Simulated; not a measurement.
HfOS, HfOSe, HfOTe: one prototype (Janus 1T monolayer), with S, Se, Te on the same site. Each was relaxed with r2SCAN in a PAW code, and the gaps are read on those cells (d direct, i indirect). Computed values alone, no measurements; non-magnetic cells, some hypothetical.

```
compound  a (Å)            gap, PBE (eV)         gap, r2SCAN (eV)          gap, HSE06 (eV)
    HfOS  3.403           2.02 i (Γ → M)           2.38 i (Γ → M)           2.99 i (Γ → M)
   HfOSe  3.454  1.20 i (Γ → Γ–M (0.80))  1.52 i (Γ → Γ–M (0.80))  1.99 i (Γ → Γ–M (0.80))
   HfOTe  3.546                        0  0.19 i (Γ → Γ–M (0.70))  0.50 i (Γ → Γ–M (0.70))
```

From HfOS to HfOSe, a changes by +0.051 Å and the HSE06 gap by -1.00 eV. From HfOSe to HfOTe, a changes by +0.092 Å and the HSE06 gap by -1.49 eV.

Spin-orbit coupling is left out, which matters wherever the heavy atoms make up the band edges.

Where an edge lies off the special points, it is a point of the mesh or the k point where a search put PBE's edge or least direct gap, reused for the other functionals, whose own edges may lie a little apart.

The meshes of the hybrids are coarse, so their gaps aren't converged to the digits shown.

Timing: 15 timed runs behind this (inputs of 3 atoms) took 6.4 s to 1.9 min of wall time each (median 22 s), on 2 to 4 threads of AMD EPYC 7R13 (Zen 3) or Arm Neoverse V1, plus one NVIDIA H100 GPU for 6 of the runs. The hosts were shared, and the program was a development build.
